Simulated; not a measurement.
**Two states of EuCo2Sb2**

```
Eu Co Sb
1.0
     0.07092    3.96123    0.00851
     3.98649    0.07092    0.05108
     1.95387    2.00360   -5.71214
Eu Co Sb
1 2 2
Direct
  0.92084 0.98904 0.04599
  0.72231 0.27854 0.50931
  0.28467 0.71566 0.54445
  0.27936 0.29933 0.34597
  0.72676 0.64393 0.70999
```

Method: PBE, with U_eff = 5.24 eV on Eu f (all-electron-ortho-atomic projectors); PAW, plane waves to 420 eV, 5×5×3 (shifted by 0.5, 0, 0.5 steps) mesh, fermi-dirac occupations (width 0.1 eV), atoms fixed.

State A: Eu1 up (collinear spin). State B: no moments (no spin polarisation).

Q: Compare the two self-consistent states.

A: State A is lower by 1585.0 meV an atom at zero smearing; in free energy at this smearing B lies +1579.2 meV an atom from A.

```json
{"state": "A", "free energy (meV/atom)": "0.0", "largest moment in a small sphere (μB)": "6.90", "net moment (μB/cell)": "7.31", "gap on mesh (eV)": "metal", "pressure (GPa)": "38.1", "largest force (eV/Å)": "7.39"}
{"state": "B", "free energy (meV/atom)": "1579.2", "largest moment in a small sphere (μB)": "0.00", "net moment (μB/cell)": "0.00", "gap on mesh (eV)": "metal", "pressure (GPa)": "34.5", "largest force (eV/Å)": "7.62"}
```

Origin: a cell with some sites substituted, so it need not be a known compound. Caveats: the k mesh is coarse if the cell is a metal; atoms or cell far from equilibrium; open f shell without moments.

Run times: of two timed runs behind this (inputs of 5 atoms), the shorter took 3 min of wall time and the longer 4.9 min, on one thread (processor not recorded). The program was a development build.
